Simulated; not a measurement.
All cells: G0W0@PBE, plasmon-pole screening, hard PAW set made for 700 eV; response cutoff 200 eV, empty bands to 200 eV, primitive cells on a 4×4×4 mesh, the pole fitted at a frequency of each cell's own, no spin-orbit coupling. Band edges are those of the mesh. The mesh is coarse, the sums aren't at the basis limit and many cells are compressed or hypothetical, so the values aren't those of the ambient crystals.

**Question.** Which cell has the G0W0 correction to the gap between the Kohn-Sham band edges equal to 1.50 eV?
A.
```
Bi F
1.0
     0.00000    2.93000    2.93000
     2.93000    0.00000    2.93000
     2.93000    2.93000    0.00000
Bi F
1 3
Direct
  0.00000 0.00000 0.00000
  0.25000 0.25000 0.25000
  0.50000 0.50000 0.50000
  0.75000 0.75000 0.75000
```
B.
```cif
data_structure
_symmetry_space_group_name_H-M 'P 1'
_symmetry_Int_Tables_number 1
_cell_length_a 4.0396
_cell_length_b 4.0396
_cell_length_c 4.0396
_cell_angle_alpha 60.000
_cell_angle_beta 60.000
_cell_angle_gamma 60.000
_cell_volume 46.61
loop_
_atom_site_label
_atom_site_type_symbol
_atom_site_fract_x
_atom_site_fract_y
_atom_site_fract_z
_atom_site_occupancy
Ca1 Ca 0.00000 0.00000 0.00000 1
Se1 Se 0.50000 0.50000 0.50000 1
```
C.
```
Mg O
1.0
     0.00000    2.03133    2.03133
     2.03133    0.00000    2.03133
     2.03133    2.03133    0.00000
Mg O
1 1
Direct
  0.00000 0.00000 0.00000
  0.50000 0.50000 0.50000
```
D.
```
CELL_PARAMETERS angstrom
0.00000 2.37000 2.37000
2.37000 0.00000 2.37000
2.37000 2.37000 0.00000
ATOMIC_POSITIONS crystal
B 0.00000 0.00000 0.00000
As 0.25000 0.25000 0.25000
```
E.
```cif
data_structure
_symmetry_space_group_name_H-M 'P 1'
_symmetry_Int_Tables_number 1
_cell_length_a 3.4295
_cell_length_b 3.4295
_cell_length_c 3.4295
_cell_angle_alpha 60.000
_cell_angle_beta 60.000
_cell_angle_gamma 60.000
_cell_volume 28.52
loop_
_atom_site_label
_atom_site_type_symbol
_atom_site_fract_x
_atom_site_fract_y
_atom_site_fract_z
_atom_site_occupancy
Os1 Os 0.00000 0.00000 0.00000 1
O1 O 0.25000 0.25000 0.25000 1
O2 O 0.75000 0.75000 0.75000 1
```

**Answer.** B. The others: BAs 0.48 eV, MgO 2.75 eV, OsO2 0.90 eV, BiF3 1.43 eV.

Model cells at fixed atoms, which needn't be the relaxed known crystals. OsO2: open d or f shells are treated without spin polarisation, so the state needn't be the lowest. The mesh overscreens BAs strongly, which shrinks the G0W0 correction.
